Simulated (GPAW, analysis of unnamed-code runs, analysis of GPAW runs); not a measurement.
## Reproducing a measured local vibrational mode: C-H pair in GaAs (GPAW)

How near does this set-up come to the measured local vibrational mode? Subject: C-H pair in GaAs. Set-up: PBE, plane waves 500 eV, 32-site cell, PBE lattice, k: the single point 1/4 1/4 1/4. The model is a cell of 32 host atoms with C put on another atom's site and H put in between. The frequencies come from force constants among the defect atom and its neighbours, with the masses of the isotopes named. A local or semilocal functional is the cheapest first rung.

What was measured. C-H stretch, 1H: 2635.15 cm⁻¹, by infrared absorption (quoted in “Hydrogen in Compound Semiconductors”, 1993, E.E. Haller, quoting earlier work (1990)). C-D stretch, 2H: 1968.55 cm⁻¹, by infrared absorption (quoted in “Hydrogen in Compound Semiconductors”, 1993, E.E. Haller, quoting earlier work (1990)). The calculation is set beside it at the end.

Main program and level: GPAW 26.7.0; GPAW plane-wave PAW DFT, PBE; relaxation of all atoms of a defect supercell.

## (1) Set-up

The cell holds 33 atoms: 16 Ga, 15 As, 1 C and 1 H. Cell: a = 9.988 Å, b = 9.988 Å, c = 9.988 Å, α = 109.5°, β = 109.5°, γ = 109.5°. It derives from GaAs (space group F-43m). Nearest the centre at fractional (0.793, 0.500, 0.500): H33 at 0.45 Å, C31 at 0.67 Å, Ga3 at 2.51 Å, Ga16 at 2.65 Å, Ga10 at 2.67 Å, Ga15 at 2.67 Å, As19 at 3.71 Å, As18 at 3.72 Å.

The host's primitive cell comes from a first run (GPAW plane-wave PAW DFT, PBE; relaxation of cell and atoms of a defect-free cell): vectors of 4.078, 4.078 and 4.078 Å. That is 23.97 Å³ an atom, 6.1 % over the diffraction cell's volume. The supercell is built on it.

## (2) Relaxation, charge 0

Every later number rests on the structure around the defect, so the atoms are relaxed at the host's lattice first.

Contents of run.py:

```python
import numpy as np
from ase.io import read, write
from ase.parallel import parprint, world
from gpaw import GPAW, PW
from ase.optimize import BFGS

atoms = read('POSCAR')
calc = GPAW(mode=PW(500),
            xc='PBE',
            kpts=[[0.25, 0.25, 0.25]],
            occupations={'name': 'fermi-dirac', 'width': 0.01},
            nbands=72,
            convergence={'density': 1e-05, 'forces': 0.001},
            maxiter=150,
            symmetry='off',
            txt='gpaw.txt')
atoms.calc = calc
opt = BFGS(atoms, trajectory='relax.traj', logfile='-')
done = opt.run(fmax=0.01, steps=80)
parprint('Converged:', done)
energy = atoms.get_potential_energy()
forces = atoms.get_forces()
parprint(f'Energy: {energy:.6f} eV, largest force {np.linalg.norm(forces, axis=1).max():.4f} eV/A')
calc.write('gs.gpw')
write('final.xyz', atoms)
for s in range(calc.get_number_of_spins()):
    parprint('Levels (eV), spin', s, calc.get_eigenvalues(kpt=0, spin=s)[-16:].round(3))
```

Contents of POSCAR:

```
Ga As C  As H 
 1.0000000000000000
    -5.7666910817914703    5.7666910817914712   -5.7666910817914774
     5.7666910817914729    5.7666910817914792    5.7666910817914951
     5.7666910817914765   -5.7666910817914800   -5.7666910817914951
 Ga  As  C   As  H  
  16  14   1   1   1
Direct
 -0.0024118783822161 -0.0015247391715386 -0.0015147137817141
 -0.0011803714268817  0.2510084790388739  0.7490433444695865
  0.0436670638858588  0.4977723011149221  0.4979984828943649
  0.0015461222439162  0.7512453767679790  0.2524196260381629
  0.2519830955531728  0.0021440465285482  0.7518306940923252
  0.2478198584988412  0.2494147659222189  0.4982944767350576
  0.2490888869225548  0.5007361740387003  0.2484606002926377
  0.2510685599341688  0.7499346759316534 -0.0013769219808700
  0.5021924410932487  0.0004427492378053  0.5015305820663933
  0.5007722010091016  0.2517698643985087  0.2494653714546522
  0.5005157094942174  0.5014892459562914  0.0022444869878166
  0.5009479212738491  0.7505618704109724  0.7486583928339413
  0.7493327298025586 -0.0000480636397835  0.2516694684707871
  0.7510570314965074  0.2494149020419587  0.0016277653481217
  0.7489488423195413  0.4975573179471788  0.7487584857196584
  0.7494204748241490  0.7476583099156109  0.4992335585698405
 -0.0008409390072205 -0.0019157990330768  0.7503262535372445
  0.0000767712372229  0.2518421417439936  0.4995844159277599
 -0.0017196316479922  0.4994982278401462  0.2506466448533914
 -0.0000042359875615  0.7478779547906506 -0.0005875325248061
  0.2524480648294195  0.0013110236862306  0.5013389416385708
  0.2484452035234926  0.2506543575109225  0.2489411016720914
  0.2496905429726353  0.5010892973503646 -0.0013431649556078
  0.2497321298348149  0.7487617709832113  0.7511943308858759
  0.5003631648587524  0.0018384875382829  0.2495168257444693
  0.5003443747894957  0.2500411283263289 -0.0018501662590714
  0.5009037898345233  0.5020418468096501  0.7520854337244951
  0.5005198893628053  0.7494440372789832  0.4981886624599621
  0.7508013269756308 -0.0009432764005785 -0.0014529778331946
  0.7509191637983106  0.2490371457443774  0.7512690656668890
  0.7274008751473336  0.5013960323522846  0.5015233117096914
  0.7513772233809753  0.7523902644396093  0.2516694378808051
  0.8374634243616600  0.4994667337197869  0.4982958747452786
```

Launch:

```bash
$ OMP_NUM_THREADS=1 mpirun -n 4 gpaw python run.py > stdout
```

The log of the run:

```text
__  _  _
 | _ |_)|_||  |
 |__||  | ||/\| - 26.7.0

Input parameters:
  mode=PW(ecut=500.0),
  convergence={'density': 1e-05, 'forces': 0.001},
  kpts=KPoints(kpts=array([[0.25, 0.25, 0.25]])),
  maxiter=150,
  nbands=72,
  occupations=Occupations(name='fermi-dirac', width=0.01),
  symmetry=Symmetry(point_group=False, time_reversal=False),
  xc=XC(name='PBE')

Diagonalizing LCAO Hamiltonian
Converting LCAO to pw mode

                               Ga As

                                     Ga
                           As
                        Ga
                             As As
                             Ga
                 Ga As         Ga As
                     Ga  As       Ga
                      Ga             GaAs
             As           HC  As
                            Ga
                  As            As
               Ga            Ga  Ga
                       As
                     Ga
                         As As
                          Ga

Atoms  # Å, Bohr magnetons
|    | symbol |         x |         y |         z |    initial magnetic moments |
|----|--------|-----------|-----------|-----------|-----------------------------|
|  0 |     Ga | -0.003619 | -0.013966 |  0.013851 | ( 0.0000,  0.0000,  0.0000) |
|  1 |     Ga |  5.773797 | -2.878820 | -2.865206 | ( 0.0000,  0.0000,  0.0000) |
|  2 |     Ga |  5.490488 |  0.250510 | -0.253119 | ( 0.0000,  0.0000,  0.0000) |
|  3 |     Ga |  5.778910 |  2.885490 |  2.867658 | ( 0.0000,  0.0000,  0.0000) |
|  4 |     Ga |  2.894831 | -2.870103 | -5.776320 | ( 0.0000,  0.0000,  0.0000) |
|  5 |     Ga |  2.882708 | -0.006112 | -2.864313 | ( 0.0000,  0.0000,  0.0000) |
|  6 |     Ga |  2.883968 |  2.891214 |  0.018377 | ( 0.0000,  0.0000,  0.0000) |
|  7 |     Ga |  2.868866 |  5.780417 |  2.884747 | ( 0.0000,  0.0000,  0.0000) |
|  8 |     Ga | -0.001264 |  0.006370 | -5.785607 | ( 0.0000,  0.0000,  0.0000) |
|  9 |     Ga |  0.002670 |  2.901088 | -2.874509 | ( 0.0000,  0.0000,  0.0000) |
| 10 |     Ga |  0.018557 |  5.765310 | -0.007329 | ( 0.0000,  0.0000,  0.0000) |
| 11 |     Ga |  5.756728 |  2.899789 | -2.877835 | ( 0.0000,  0.0000,  0.0000) |
| 12 |     Ga | -2.870147 |  2.869593 | -5.772748 | ( 0.0000,  0.0000,  0.0000) |
| 13 |     Ga | -2.883428 |  5.760026 | -2.902202 | ( 0.0000,  0.0000,  0.0000) |
| 14 |     Ga |  2.868162 |  2.870357 | -5.767556 | ( 0.0000,  0.0000,  0.0000) |
| 15 |     Ga |  2.868764 |  5.754265 | -2.889088 | ( 0.0000,  0.0000,  0.0000) |
| 16 |     As |  4.320701 | -4.342797 | -4.333098 | ( 0.0000,  0.0000,  0.0000) |
| 17 |     As |  4.332802 | -1.428210 | -1.429096 | ( 0.0000,  0.0000,  0.0000) |
| 18 |     As |  4.335770 |  1.425134 |  1.444967 | ( 0.0000,  0.0000,  0.0000) |
| 19 |     As |  4.309417 |  4.316145 |  4.316194 | ( 0.0000,  0.0000,  0.0000) |
| 20 |     As |  1.442837 | -1.427717 | -4.339297 | ( 0.0000,  0.0000,  0.0000) |
| 21 |     As |  1.448306 |  1.442587 | -1.422827 | ( 0.0000,  0.0000,  0.0000) |
| 22 |     As |  1.441993 |  4.337261 |  1.457485 | ( 0.0000,  0.0000,  0.0000) |
| 23 |     As |  7.209655 |  1.426100 | -1.454156 | ( 0.0000,  0.0000,  0.0000) |
| 24 |     As | -1.435951 |  1.457155 | -4.313724 | ( 0.0000,  0.0000,  0.0000) |
| 25 |     As | -1.454091 |  4.337911 | -1.432752 | ( 0.0000,  0.0000,  0.0000) |
| 26 |     As |  4.343607 |  1.446633 | -4.330482 | ( 0.0000,  0.0000,  0.0000) |
| 27 |     As |  4.308369 |  4.335256 | -1.437431 | ( 0.0000,  0.0000,  0.0000) |
| 28 |     As | -4.343458 |  4.332579 | -4.326700 | ( 0.0000,  0.0000,  0.0000) |
| 29 |     As |  1.438138 |  1.434103 | -7.226535 | ( 0.0000,  0.0000,  0.0000) |
| 30 |      C |  1.588830 |  4.193962 | -4.195430 | ( 0.0000,  0.0000,  0.0000) |
| 31 |     As |  1.457142 |  7.220463 | -1.445458 | ( 0.0000,  0.0000,  0.0000) |
| 32 |      H |  0.924396 |  4.836145 | -4.822641 | ( 0.0000,  0.0000,  0.0000) |

Unit cell  # Å
| periodic |         x |         y |         z |  lengths |     angles |
|----------|-----------|-----------|-----------|----------|------------|
|      yes | -5.766691 |  5.766691 | -5.766691 | 9.988202 | 109.471221 |
|      yes |  5.766691 |  5.766691 |  5.766691 | 9.988202 | 109.471221 |
|      yes |  5.766691 | -5.766691 | -5.766691 | 9.988202 | 109.471221 |

Number of symmetries: 1
Symmetry operations  # r_c * U_cc + t_c -> r_c
|   | kind |            matrix            |
|---|------|------------------------------|
| 0 |  E   |  1, 0, 0,  0, 1, 0,  0, 0, 1 |

BZ-sampling:
  Number of BZ points: 1
  Number of IBZ points: 1

K-points  # in reciprocal-cell coordinates
|   |                                coordinates |     weight |
|---|--------------------------------------------|------------|
| 0 | (  0.25000000,   0.25000000,   0.25000000) | 1.00000000 |

Plane wave coefficients: 19512
Cutoff: 500.0 eV

Spin-components: 1 (collinear spins)
Bands:           72
Projectors:      163
Spin-degeneracy: 2
Datatype:        complex128

Density:
  Valence electrons: 128.0
  Components: 1
  Grid points: [54 54 54]
  Charge: 0.0  # |e|

Potential:
  Grid points: [54 54 54]

species:
  Ga:
    name:    Gallium
    Z:       31.0
    valence: 3
    core:    28
    charge:  0.0  # [|e|]
    compensation charges:
      type: gauss
      rc: 0.37  # [Å]
      lmax: 2
    cutoffs:
      filter: 2.06  # [Å]
      core: 4.17  # [Å]
    projectors
    | kind |    occ | energy [eV] | rcut [Å] |
    |------|--------|-------------|----------|
    |   4s |  2.000 |      -8.945 |    1.164 |
    |   4p |  1.000 |      -2.580 |    1.164 |
    |    s |        |      18.266 |    1.164 |
    |    p |        |      24.631 |    1.164 |
    |    d |        |       0.000 |    1.164 |

    Using partial waves for Ga as LCAO basis

  As:
    name:    Arsenic
    Z:       33.0
    valence: 5
    core:    28
    charge:  0.0  # [|e|]
    compensation charges:
      type: gauss
      rc: 0.33  # [Å]
      lmax: 2
    cutoffs:
      filter: 1.87  # [Å]
      core: 2.96  # [Å]
    projectors
    | kind |    occ | energy [eV] | rcut [Å] |
    |------|--------|-------------|----------|
    |   4s |  2.000 |     -14.487 |    1.058 |
    |   4p |  3.000 |      -5.196 |    1.058 |
    |    s |        |      12.725 |    1.058 |
    |    p |        |      22.016 |    1.058 |
    |    d |        |       0.000 |    1.058 |

    Using partial waves for As as LCAO basis

  C:
    name:    Carbon
    Z:       6.0
    valence: 4
    core:    2
    charge:  0.0  # [|e|]
    compensation charges:
      type: gauss
      rc: 0.20  # [Å]
      lmax: 2
    cutoffs:
      filter: 1.14  # [Å]
[...]
| 30 |      C |  1.635353 |  4.130819 | -4.130020 | ( 0.0000,  0.0000,  0.0000) |
[...]
| 32 |      H |  0.991563 |  4.770394 | -4.770036 | ( 0.0000,  0.0000,  0.0000) |

Unit cell  # Å
| periodic |         x |         y |         z |  lengths |     angles |
|----------|-----------|-----------|-----------|----------|------------|
|      yes | -5.766691 |  5.766691 | -5.766691 | 9.988202 | 109.471221 |
|      yes |  5.766691 |  5.766691 |  5.766691 | 9.988202 | 109.471221 |
|      yes |  5.766691 | -5.766691 | -5.766691 | 9.988202 | 109.471221 |

Initialization done in: 0.827 s

convergence criteria:
- Maximum integral of absolute [dens]ity change: 1e-05 electrons / valence electron
- Maximum change in the atomic [forces] across last 2 cycles: 0.001 eV/Ang OR
Maximum error relative to the maximum force is below inf
- Maximum [total energy] change in last 3 cyles: 0.0005 eV / valence electron
- Maximum integral of absolute [eigenst]ate change: 4e-08 eV^2 / valence electron
maximum number of iterations: 150

SCF iterations
|iter     | |      energy | eigst |  dens |force |
|---------|-|-------------|-------|-------|------|
|iter:   1| | -135.548682c| -5.98 |       |      |
|iter:   2| | -135.548679c| -7.55c| -3.94 |      |
|iter:   3| | -135.548672c| -6.90 | -4.00 |      |
|iter:   4| | -135.548671c| -7.86c| -4.38 |      |
|iter:   5| | -135.548671c| -8.00c| -4.73 |      |
|iter:   6| | -135.548671c| -8.43c| -5.15c|-1.90 |
|iter:   7| | -135.548671c| -9.02c| -5.50c|-3.40c|

Converged in 7 steps
SCF loop duration: 11.645 s (1.664 s/step)
Energy contributions relative to reference atoms: (reference = -1769739.466743)

Energy contributions:
  Kinetic:         290.274927
  Coulomb:        -260.315915
  Zero:              0.312187
  External:          0.000000
  Xc:             -165.819870
  Entropy:          -0.000000
  Spinorbit:         0.000000
  ----------------------------
  Free energy:    -135.548671
  Extrapolated:   -135.548671

dipole moment: (-79.771590, 80.112575, -79.609206)  # |e|*Ang

Fermi level: 4.273
Eigenvalues  # (at kpt = [0.250, 0.250, 0.250])
| band index |      eig [eV] | occ [0-2] |
|------------|---------------|-----------|
[...]
|        ... |               |           |
[...]
Gap: 1.560 eV
Transition (v -> c):
  (s=0, k=0, n=63, [0.25, 0.25, 0.25]) -> (s=0, k=0, n=64, [0.25, 0.25, 0.25])
No difference between direct/indirect transitions

Forces  # eV/Ang
|        x |        y |        z |
|----------|----------|----------|
[...]
Ga As

                                     Ga
                           As
                        Ga
                             As As
                             Ga
                 Ga As            As
                    Ga         Ga Ga
                       GaAs         Ga As
             As           HC  As
                            Ga
                  As         Ga As
               Ga                Ga
                       As
                     Ga  As
                            As
                          Ga

Atoms  # Å, Bohr magnetons
|    | symbol |         x |         y |         z |    initial magnetic moments |
|----|--------|-----------|-----------|-----------|-----------------------------|
[...]
|  8 |     Ga | -0.024236 |  0.034071 | -5.790334 | ( 0.0000,  0.0000,  0.0000) |
|  9 |     Ga |  0.279201 |  3.023422 | -3.021069 | ( 0.0000,  0.0000,  0.0000) |
| 10 |     Ga | -0.023959 |  5.793329 | -0.032050 | ( 0.0000,  0.0000,  0.0000) |
| 11 |     Ga |  5.750442 |  2.909578 | -2.906568 | ( 0.0000,  0.0000,  0.0000) |
| 12 |     Ga | -2.900334 |  2.829896 | -5.750282 | ( 0.0000,  0.0000,  0.0000) |
| 13 |     Ga | -2.900464 |  5.752698 | -2.828167 | ( 0.0000,  0.0000,  0.0000) |
| 14 |     Ga |  2.742092 |  3.024268 | -5.487927 | ( 0.0000,  0.0000,  0.0000) |
| 15 |     Ga |  2.742682 |  5.489358 | -3.023249 | ( 0.0000,  0.0000,  0.0000) |
[...]
| 23 |     As |  7.258701 |  1.486320 | -1.483418 | ( 0.0000,  0.0000,  0.0000) |
| 24 |     As | -1.367587 |  1.504517 | -4.293323 | ( 0.0000,  0.0000,  0.0000) |
| 25 |     As | -1.367422 |  4.296382 | -1.502653 | ( 0.0000,  0.0000,  0.0000) |
| 26 |     As |  4.313047 |  1.455162 | -4.327857 | ( 0.0000,  0.0000,  0.0000) |
| 27 |     As |  4.312406 |  4.330058 | -1.452318 | ( 0.0000,  0.0000,  0.0000) |
| 28 |     As | -4.334521 |  4.346225 | -4.344375 | ( 0.0000,  0.0000,  0.0000) |
| 29 |     As |  1.471743 |  1.504394 | -7.135042 | ( 0.0000,  0.0000,  0.0000) |
| 30 |      C |  1.635688 |  4.130460 | -4.129724 | ( 0.0000,  0.0000,  0.0000) |
| 31 |     As |  1.472647 |  7.136392 | -1.502830 | ( 0.0000,  0.0000,  0.0000) |
| 32 |      H |  0.991877 |  4.770323 | -4.769828 | ( 0.0000,  0.0000,  0.0000) |

Unit cell  # Å
| periodic |         x |         y |         z |  lengths |     angles |
|----------|-----------|-----------|-----------|----------|------------|
|      yes | -5.766691 |  5.766691 | -5.766691 | 9.988202 | 109.471221 |
|      yes |  5.766691 |  5.766691 |  5.766691 | 9.988202 | 109.471221 |
|      yes |  5.766691 | -5.766691 | -5.766691 | 9.988202 | 109.471221 |

Initialization done in: 0.833 s

convergence criteria:
- Maximum integral of absolute [dens]ity change: 1e-05 electrons / valence electron
- Maximum change in the atomic [forces] across last 2 cycles: 0.001 eV/Ang OR
Maximum error relative to the maximum force is below inf
- Maximum [total energy] change in last 3 cyles: 0.0005 eV / valence electron
- Maximum integral of absolute [eigenst]ate change: 4e-08 eV^2 / valence electron
maximum number of iterations: 150

SCF iterations
|iter     | |      energy | eigst |  dens |force |
|---------|-|-------------|-------|-------|------|
|iter:   1| | -135.548696c| -6.24 |       |      |
|iter:   2| | -135.548693c| -7.83c| -4.06 |      |
|iter:   3| | -135.548689c| -6.96 | -4.13 |      |
|iter:   4| | -135.548689c| -7.45c| -4.55 |      |
|iter:   5| | -135.548689c| -7.87c| -4.86 |      |
|iter:   6| | -135.548689c| -8.41c| -5.32c|-1.94 |
|iter:   7| | -135.548689c| -9.05c| -5.61c|-3.59c|

Converged in 7 steps
SCF loop duration: 10.980 s (1.569 s/step)
Energy contributions relative to reference atoms: (reference = -1769739.466743)

Energy contributions:
  Kinetic:         290.286834
  Coulomb:        -260.326752
  Zero:              0.312214
  External:          0.000000
  Xc:             -165.820984
  Entropy:          -0.000000
  Spinorbit:         0.000000
  ----------------------------
  Free energy:    -135.548689
  Extrapolated:   -135.548689

dipole moment: (-79.769283, 80.102683, -79.612599)  # |e|*Ang

Fermi level: 4.273
Eigenvalues  # (at kpt = [0.250, 0.250, 0.250])
| band index |      eig [eV] | occ [0-2] |
|------------|---------------|-----------|
[...]
|        ... |               |           |
[...]
|         64 |         5.263 |     0.000 |
|         65 |         5.349 |     0.000 |
|         66 |         5.531 |     0.000 |
|         67 |         5.531 |     0.000 |
|         68 |         5.824 |     0.000 |
|         69 |         6.203 |     0.000 |
|         70 |         6.341 |     0.000 |
|         71 |         6.342 |     0.000 |

Gap: 1.559 eV
Transition (v -> c):
  (s=0, k=0, n=63, [0.25, 0.25, 0.25]) -> (s=0, k=0, n=64, [0.25, 0.25, 0.25])
No difference between direct/indirect transitions

Forces  # eV/Ang
|        x |        y |        z |
|----------|----------|----------|
[...]
|  0.00011 | -0.00013 |  0.00295 |  # As  25
| -0.00085 |  0.00119 | -0.00087 |  # As  26
| -0.00021 |  0.00067 | -0.00094 |  # As  27
| -0.00343 |  0.00403 | -0.00271 |  # As  28
| -0.00070 | -0.00090 |  0.00136 |  # As  29
|  0.00000 |  0.00280 |  0.00718 |  # C   30
| -0.00017 |  0.00115 |  0.00255 |  # As  31
|  0.00332 |  0.00072 |  0.00027 |  # H   32

# Writing to gs.gpw (mode='')
```

Elapsed: 6.9 min, on 4 MPI ranks of Arm Neoverse V1, shared host; peak memory 1.2 GiB; 28 min of CPU time.

(Part 1 of 2 ends here.)

[Logs are printed without paths, hosts, clocks, repeated set-up lines and the standing remarks that a program may print on its own settings, such as how far it seeks lower states.]

[Hosts, paths, dates, database ids (printed as entryN), source tags and the programs' standing remarks are cut or masked in the printed files.]

[For some hosts the program warned that the k-mesh of the response run may be too coarse for force constants and the static dielectric constant; such warnings are not shown here.]
